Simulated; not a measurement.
The calculation used DFT PBE, scalar-relativistic, plane waves, PAW. Settings: cutoff 420 eV, Γ-centred meshes spaced at most about 0.3 Å⁻¹ (2π included), Gaussian smearing. No spin polarisation.

The zero of energy is the elements' standard structures at the same level (F₂ as a molecule); no fitted shifts are applied. The references include crystalline Br.

All energies are static (0 K, no zero-point motion). Only the structures computed here compete, so a lower one can exist. Kohn–Sham gaps at this level usually fall short of measured ones. The reference form of Br is held partly by dispersion forces, which this level lacks.

A search for KBrF4 gave 5 distinct relaxed structures, 1 of them from databases. Coordination counts F atoms around Br and K (those within 1.25 times the shortest such distance or 1.15 times the sum of covalent radii).

Task: Which structure of KBrF4 came out lowest?

Result: The one with space group I4/mcm (No. 140), reached from: a cell as deposited in COD. It has a = 6.353 Å, c = 11.322 Å, 19.0 Å³/atom, a gap of 3.22 eV on the mesh. K is surrounded by 8 F at 2.82 Å; around Br lie 4 F at 1.94 Å; around F lie 1 Br at 1.94 Å, 2 F at 2.74 Å and 2 K at 2.82 Å. Its energy over the elements is −1.675 eV/atom. It is a structure that the Crystallography Open Database (COD) lists.

```cif
data_structure
_symmetry_space_group_name_H-M 'P 1'
_symmetry_Int_Tables_number 1
_cell_length_a 7.2269
_cell_length_b 7.2269
_cell_length_c 7.2269
_cell_angle_alpha 127.853
_cell_angle_beta 127.853
_cell_angle_gamma 76.863
_cell_volume 228.48
loop_
_atom_site_label
_atom_site_type_symbol
_atom_site_fract_x
_atom_site_fract_y
_atom_site_fract_z
_atom_site_occupancy
K1 K 0.75000 0.75000 0.00000 1
K2 K 0.25000 0.25000 0.00000 1
Br1 Br 0.00000 0.50000 0.50000 1
Br2 Br 0.50000 0.00000 0.50000 1
F1 F 0.96862 0.46862 0.19523 1
F2 F 0.72661 0.22661 0.19523 1
F3 F 0.03138 0.53138 0.80477 1
F4 F 0.53138 0.72661 0.50000 1
F5 F 0.27339 0.77339 0.80477 1
F6 F 0.77339 0.96862 0.50000 1
F7 F 0.46862 0.27339 0.50000 1
F8 F 0.22661 0.03138 0.50000 1
```

Task: How much higher is the P2_1 structure with 21.1 Å³/atom and coordination K 7, Br 4 (reached from: a relaxed cell, shaken at random and relaxed again)?

Result: 21 meV/atom. Its gap on the mesh is 3.44 eV.

Task: How much higher is the I4/mcm structure with 22.9 Å³/atom and coordination K 8, Br 4 (reached from: RbBrF4 type (I4/mcm))?

Result: 102 meV/atom. Its gap on the mesh is 3.34 eV.

Some structure types and database cells were kept out of the candidates from the start, so a known form may be missing.
